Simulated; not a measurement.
Trial structure of C, not yet relaxed:

```cif
data_structure
_symmetry_space_group_name_H-M 'P 1'
_symmetry_Int_Tables_number 1
_cell_length_a 2.4328
_cell_length_b 2.4328
_cell_length_c 2.7343
_cell_angle_alpha 90.000
_cell_angle_beta 90.000
_cell_angle_gamma 120.000
_cell_volume 14.02
loop_
_atom_site_label
_atom_site_type_symbol
_atom_site_fract_x
_atom_site_fract_y
_atom_site_fract_z
_atom_site_occupancy
C1 C 0.00000 0.50000 0.66667 1
C2 C 0.50000 0.50000 0.33333 1
C3 C 0.50000 0.00000 0.00000 1
```

Method: DFT PBE, scalar-relativistic, plane waves, PAW. Plane waves to 420 eV, a k mesh through Γ of 9×9×6 on the computed 3-atom cell and Gaussian smearing (0.10 eV); no spin polarisation.

Energies count from the standard state of C at the same level.

Q: How far from equilibrium is it?

A: The pressure is 94.4 GPa (the mean over three directions, positive in compression), the largest force is 0.00 eV/Å (symmetry fixes the atoms), and the energy is +1.49 eV/atom against the standard state. The shortest distance is 1.52 Å.

Q: Is it a good guess?

A: A rough one: relaxing gains about 0.24 eV/atom in 12 ionic steps and ends at +1.254 eV/atom on the finer mesh. The symmetry stays P6_222 (No. 180). The volume per atom grows by 17.4 %, from 4.7 to 5.5 Å³. The shortest distance goes from 1.52 Å (C–C) to 1.60 Å (C–C). Conventional cell: a = 2.605 Å, c = 2.800 Å. C has 4 C at 1.60 Å.

The last run used a 12×12×10 mesh (in the run's order of axes) for its 3-atom cell and Gaussian smearing of 0.02 eV. The reference form of C is held partly by dispersion forces, which this level lacks. The relaxation can't lower the symmetry of the start, and the grade says only how near the guess is to its own end. A structure relaxed within its symmetry needn't be a true minimum.

Wall time of the runs with 3 atoms in the input, where recorded: PBE single point, 0.48 s; PBE cell relaxation (2 runs), 4.3 to 5 s each. They ran on one thread of Intel Xeon Gold 6455B (Sapphire Rapids). Launch command: `dft run input.yaml --threads 1 --pin off --max-ram 2048MiB --backend cpu --events-out ev --progress --plain --runs-dir out`. Each time covers all that its run computed. The hosts were shared with other jobs. The program was a development build.
